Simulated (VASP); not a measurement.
Here is a VASP 6.6.1 calculation.

Contents of INCAR:

```
ALGO     = Normal         # electronic algorithm
EDIFF    = 1E-7           # SCF threshold, eV
ENCUT    = 520            # plane-wave cutoff, eV
GGA      = PE             # functional
ISIF     = 2              # what is computed and relaxed
ISMEAR   = -1             # smearing method
LASPH    = T              # aspherical terms in the spheres
LCHARG   = F              # write CHGCAR
LREAL    = F              # projectors in reciprocal space
LWAVE    = F              # write WAVECAR
NBANDS   = 15             # bands
NELM     = 80             # most SCF steps
PREC     = Accurate       # precision mode
SIGMA    = 0.05           # smearing width, eV
```

Contents of KPOINTS:

```
k-points
0
Gamma
  8 8 7
```

POSCAR

```
TePd
1.0
    4.0347723400      0.0000000000      0.0000000000
   -2.0173861700      3.4942153400      0.0000000000
    0.0000000000      0.0000000000      3.9377379000
Pd Te
1 1
Direct
    0.0000000000      0.0000000000      0.0000000000
    0.6666666667      0.3333333333      0.5000000000
```

Potentials or basis: VASP PAW PBE potentials, release 64 (Pd, Te).

The run is started by

```sh
$ cat potpaw_PBE.64/Pd/POTCAR potpaw_PBE.64/Te/POTCAR > POTCAR
$ mpirun -np 1 vasp_std > vasp.out
```

(1) What does it give for the band gap on the k mesh?

(2) Predict the pressure.

## Answers

(1) none (metal or under the smearing width).

(2) -11.2 GPa.

The PBE single point behind this (2 atoms in its input) needed 31 s on one MPI rank of Intel Xeon Platinum 8259CL (Skylake/Cascade Lake). The host was shared with other jobs, which can slow a run.
